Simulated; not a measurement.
HgTe, h-MgO type: a relaxation of cell and atoms (HSE06). It starts from the r2SCAN minimum.

Input file:
```yaml
crystal:
  lattice:
    - [4.8195130806, 0.0, 0.0]
    - [-2.4097565403, 4.1738207616, 0.0]
    - [0.0, 0.0, 7.1962066037]
  atoms:
    - { symbol: Hg, position: [0.3333333333, 0.6666666667, 0.25] }
    - { symbol: Hg, position: [0.6666666667, 0.3333333333, 0.75] }
    - { symbol: Te, position: [0.6666666667, 0.3333333333, 0.25] }
    - { symbol: Te, position: [0.3333333333, 0.6666666667, 0.75] }
kpoints:
  mp_grid: { grid: [6, 6, 2] }
hamiltonian:
  xc: hse06
scf:
  occupations: { method: fermi_dirac, width: 0.02 }
relax:
  f_tol: 0.005
  cell: {}
```

The log, with set-up remarks and timings taken out:
```
Functional definition: HSE06
Crystal: 4 atoms, lattice volume = 144.757 Å³
Basis set: ecut = 420 eV, 2821 PW (Γ)
Bands: 44, of which v1, the nominal top of the filled ones, is band 36 counted from 1 (35 counted from 0)
Symmetry: 24 space group operations
Space group: P63/mmc (ITA 194)
k-points: 14 of 72
Exchange kernel: α = 0.2500, screened, ω = 0.2079 Å⁻¹, Wigner–Seitz truncation, v(0) = 1038.3734 eV·Å³, q-mesh 6×6×2
relax step 1: F+E_penalty+E_count = -41602.49710343 eV  P = -0.149 GPa  Ω = 144.757 Å³
relax step 2: F+E_penalty+E_count = -41602.50539752 eV  P = +0.020 GPa  Ω = 145.494 Å³
relax step 3: F+E_penalty+E_count = -41602.50865715 eV  P = +0.028 GPa  Ω = 147.930 Å³
relax step 4: F+E_penalty+E_count = -41602.50947777 eV  P = +0.025 GPa  Ω = 147.930 Å³  (SCF on a basis re-selected at this cell)
hybrid SCF converged: 2 outer / 10 inner (+0 warm-up)
Free energy (F): -41602.509478 eV
Internal energy: -41602.508456 eV  (E = F + TS)
E sigma→0 (E₀):  -41602.508967 eV
Entropy (-TS):   -0.001022 eV (-0.255 meV/atom)
Fermi energy:    6.702564 eV
--- Per-component energies (eV) ---
  E_band       = -1793.219515
  E_kinetic    = 1565.665903
  E_local      = -10079.368385
  E_nonlocal   = -472.517584
  E_hartree    = 4872.780445
  E_xc         = -550.121890
  E_vxc        = -580.475532
  E_exx        = -245.680778
  E_paw        = -29122.193321
  E_vpaw       = -1480.724718
  E_ewald      = -7567.048742
  E_core_change = -4.025605
  E_smearing   = -0.001022
--- Stress (GPa, compression-positive) ---
        0.026440       0.000000       0.000000
        0.000000       0.026440       0.000000
        0.000000       0.000000       0.022030
  P = ⅓ Tr σ = 0.0250 GPa (0.250 kbar)
--- Relaxed structure (3 steps of the walk, 3 accepted, 1 SCFs on fresh bases) ---
  F+E_penalty+E_count = -41602.50947777 eV
  cell:  # Å, volume = 147.9303 Å³
    - [4.778974, 0.000000, 0.000000]
    - [-2.389487, 4.138713, 0.000000]
    - [0.000000, 0.000000, 7.479235]
  atoms:
    - { symbol: Hg, position: [0.333333, 0.666667, 0.250000] }
    - { symbol: Hg, position: [0.666667, 0.333333, 0.750000] }
    - { symbol: Te, position: [0.666667, 0.333333, 0.250000] }
    - { symbol: Te, position: [0.333333, 0.666667, 0.750000] }
```

In 3 steps the volume changed by +2.2 %; between the first SCF and the last, each on a basis chosen for its cell, the energy fell by 3.1 meV an atom. At the end: it is hexagonal, P6_3/mmc (No. 194); a = 4.779 Å, c = 7.479 Å in the conventional setting, 36.98 Å³ an atom. Hg has 3 Te at 2.76 Å; Te has 3 Hg at 2.76 Å.

The cell comes from a prototype generator: it can be a known phase or a hypothetical one. Spin polarisation is off.

Time and hardware: 4 timed runs behind this (inputs of 4 atoms) needed 25 s to 12 min of wall time each, on 2 threads (processor not recorded). Of these: r2SCAN relaxation, 1.9 min; HSE06 relaxation, 12 min. The times give a sense of scale, and aren't a controlled comparison. The program was a development build.
